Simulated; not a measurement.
Calculated with an electronic-structure code: ScGe$_{2}$, single run

Launch command:

```bash
dft run input.yaml --threads 1 --pin off --max-ram 2560MiB --backend cpu --events-out ev --progress --plain --runs-dir out
```

The input file (plane waves):

```yaml
crystal:
  lattice:
    - [1.83610583, 3.26139234, -0.01967074]
    - [-1.85614779, 3.27296407, -0.05135329]
    - [0.03350073, -0.04335906, 3.91403045]
  atoms:
    - { symbol: Sc, position: [0.97002, 0.003835, 0.000368] }
    - { symbol: Ge, position: [0.332251, 0.360565, 0.490623] }
    - { symbol: Ge, position: [0.612298, 0.715001, 0.500945] }
  symmetry: { detect: false }
kpoints:
  mp_grid: { grid: [6, 6, 5], shift: [0.0, 0.5, 0.5] }
magnetization:
  spin_polarized: false
scf:
  occupations: { method: fermi_dirac }
hamiltonian:
  pseudopotentials: { kind: paw }
  xc: r2scan
  hubbard: { sites: [{ species: Sc, l: d, u_eff: 5.0 }], double_counting: amf }
basis:
  ecutwfc: 500
output:
  forces: true
  stress: true
  eigenvalues: true
```

Origin of the cell: a known structure type with other elements, at an estimated volume, so it need not be a known compound.

The smearing width isn't typed, so it takes its default of 0.1 eV.

Output (shortened):

```
Sc: projections on atomic orbitals take those of the free atom [Ne] 3s2 3p6 3d1 4s2, of charge +0.00 (hamiltonian.pseudopotentials.projection_atoms); the dataset's partial waves leave at most […]
Ge: projections on atomic orbitals take those of the free atom [Ar] 3d10 4s2 4p2, of charge +0.00 (hamiltonian.pseudopotentials.projection_atoms); the dataset's partial waves leave at most 1. […]
Pseudopotentials: kind: paw
Pseudopotential: Sc, paw, valence charge 11, recommended cutoff 500 eV (meta_gga), Sc.paw
Pseudopotential: Ge, paw, valence charge 14, recommended cutoff 500 eV (meta_gga), Ge.paw
Functional definition: r2SCAN
  exchange = r2scan_x(k0 = k0, k1 = k1, a1 = a1)
  correlation = r2scan_c
Crystal: 3 atoms, lattice volume = 47.206 Å³
Basis set: ecut = 500 eV, 1199 PW (Γ), exchange–correlation on 120×120×120 points (64 copies of the dense FFT grid, shifted against one another)
Bands: 24, of which v1, the nominal top of the filled ones, is band 20 counted from 1 (19 counted from 0)
[… 9 lines left out …]
Initial density: superposition of atomic densities (chi_scale 0.1, normalization cell, long waves kept (reshape's long-wave potential 0.00 eV rms))
Functional: x = r2scan, c = r2scan; τ floored in thin density (d = 2e-4 eV/Å³)
SCF iter   1: F=—  HF=-10745.079351 eV  Δρ=4.30e-2  dr2=9.82e-1  dr2_τ=4.22e-2
SCF iter   2: F=—  HF=-10745.153438 eV  Δρ=2.27e-2  dr2=1.60e-1  dr2_τ=4.67e-3  defer=1
SCF iter   3: F=—  HF=-10745.210470 eV  Δρ=9.34e-3  dr2=2.83e-2  dr2_τ=8.42e-4
SCF iter   4: F=—  HF=-10745.220728 eV  Δρ=2.97e-3  dr2=3.03e-3  dr2_τ=8.28e-5
SCF iter   5: F=—  HF=-10745.221461 eV  Δρ=1.08e-3  dr2=5.43e-4  dr2_τ=1.86e-5
SCF iter   6: F=—  HF=-10745.222054 eV  Δρ=4.20e-4  dr2=7.38e-5  dr2_τ=1.96e-6
SCF iter   7: F=—  HF=-10745.222173 eV  Δρ=1.57e-4  dr2=8.90e-6  dr2_τ=2.71e-7
SCF iter   8: F=—  HF=-10745.222190 eV  Δρ=5.92e-5  dr2=1.83e-6  dr2_τ=3.29e-8
SCF iter   9: F=—  HF=-10745.222193 eV  Δρ=2.19e-5  dr2=2.88e-7  dr2_τ=6.00e-9
SCF iter  10: F=—  HF=-10745.222193 eV  Δρ=1.41e-5  dr2=7.08e-8  dr2_τ=1.16e-9
SCF iter  11: F=-10745.222193 eV  HF=-10745.222193 eV  Δρ=5.21e-6  dr2=1.14e-8  dr2_τ=1.67e-10
SCF 1 converged in 11 iterations: F = -10745.222193 eV  dr2 = 1.14e-8
SCF converged after 11 iterations
Free energy (F): -10745.222193 eV
Harris-Foulkes:  -10745.222193 eV  (|F-HF|=6.44e-9)
Internal energy: -10745.177819 eV  (E = F + TS)
E sigma→0 (E₀):  -10745.200006 eV
Entropy (-TS):   -0.044374 eV (-14.791 meV/atom)
Fermi energy:    15.349715 eV
--- Per-component energies (eV) ---
  E_band       = -285.335581
  E_kinetic    = 500.129975
  E_local      = -5087.513864  (includes V_loc(G=0)·N_el)
  E_nonlocal   = 927.557908
  E_hartree    = 2211.234864
  E_xc         = -246.762833
  E_vxc        = -289.420527  (∫ρ·V_xc dr)
  E_hubbard    = -0.025858  (on-site DFT+U / exact-exchange correction)
  E_vhub       = -0.051708  (the Hubbard potential's part of the band-sum identity)
  E_paw        = -5034.182742  (= ΣΔE_a)
  E_vpaw       = -776.114214  (= ΣTr[D̂ρ^β])
  E_aug_tail   = 0.000037  (compensation charges beyond the density's cutoff)
  E_vtau       = 17.603917  (kinetic-family band-sum trace: ∫τ·v_τ [+ j·A + Jᵃ·Aᵃ] dr)
  E_ewald      = -4013.205285
  E_core_change = -2.410023  (= ΣΔE_core)
  E_smearing   = -0.044374  (= −TS)
  Σ components = -10745.222193   (vs F -10745.222193, Δ=0.00e0)
DFT+U double counting: amf (around mean field; hamiltonian.hubbard.double_counting)
--- Forces (eV/Å), atoms counted from 1 ---
  atom   1  Sc    -0.163020     0.294557    -0.124827
  atom   2  Ge    -2.347098    -1.861775    -0.157711
  atom   3  Ge     2.510120     1.567222     0.282533
  max |Σ_I F_I| component: 5.45e-6 eV/Å
--- Stress (GPa, compression-positive) ---
       41.708125     -14.310387      -0.068672
      -14.310388      61.021454      -0.302599
       -0.068672      -0.302599       6.190087
  P = ⅓ Tr σ = 36.3066 GPa (363.066 kbar)
Occupation matrices written to <dir>
```

Caveats: no moments, though an odd count or open d shells may carry them; the given cell is far from equilibrium, with atoms too close or a volume far off; the k mesh is coarse if the cell is a metal.

The run took 32 s on 1 thread of Arm Neoverse V2, on a shared host, peak memory 0.62 GiB, from the program's own first density.
